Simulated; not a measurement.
Method: r2SCAN, no spin polarisation; PAW, plane waves to 500 eV, 7×7×7 Γ-centred mesh, fermi-dirac occupations (width 0.024 eV), atoms fixed.

Computed maps in the lattice plane spanned by b (left to right, 3.36 Å, 10 points from zero) and c (bottom to top, 6.84 Å, 21 points from zero), 76° apart, at height 0.500 along a. The fields are smooth PAW ones with compensation charges, not the true ones near nuclei.

Valence density. Digits on a logarithmic scale: 0 up to 0.03 e/Å³, each further digit a factor of 1.6, 9 from 1.3 e/Å³ up:
```
9996444489
9985555568
6655677655
4345789875
4345799986
4335789986
4334679986
4333567776
4333455665
4444444554
4455444444
4566554333
4677765333
4689976433
4689987533
4689997543
4578987543
6556776556
9865555589
9984444699
9995333599
```

ELF. Ten even steps from '0' (0.03) to '9' (0.88):
```
4681010058
8850133106
1201577620
0004777773
3015751376
4015761277
5003788888
4000589998
2000158986
2100123443
2344321001
2689851000
4899985000
5888887300
4772167510
3673157510
0377777400
1026775102
8601331058
4850010186
0580000085
```

**Question.** The cell is Sc₃RuC₄. Which atoms lie within 0.2 Å of this plane, and where (fractions of b and c)?

**Answer.** Sc at (0.00, 0.00), C at (0.37, 0.26), C at (0.63, 0.74). The whole cell:
```xyz
8
Lattice="0.0000 4.5209 0.0000 3.3580 0.0000 0.0000 1.6790 2.2605 -6.2358" Properties=species:S:1:pos:R:3 pbc="T T T"
Sc    0.0000    2.2605    0.0000
Sc    1.6790    2.2605   -3.8542
Sc    3.3580    4.5209   -2.3816
Ru    1.6790    0.0000    0.0000
C     1.6790    2.9902   -1.6040
C     1.6790    1.5308   -1.6040
C     3.3580    3.7913   -4.6318
C     3.3580    5.2506   -4.6318
```

Origin: a known structure type with other elements, at an estimated volume, so it need not be a known compound.

The run behind this (8 atoms in its input) needed 90 s of wall time on one thread (processor not recorded). The program was a development build.
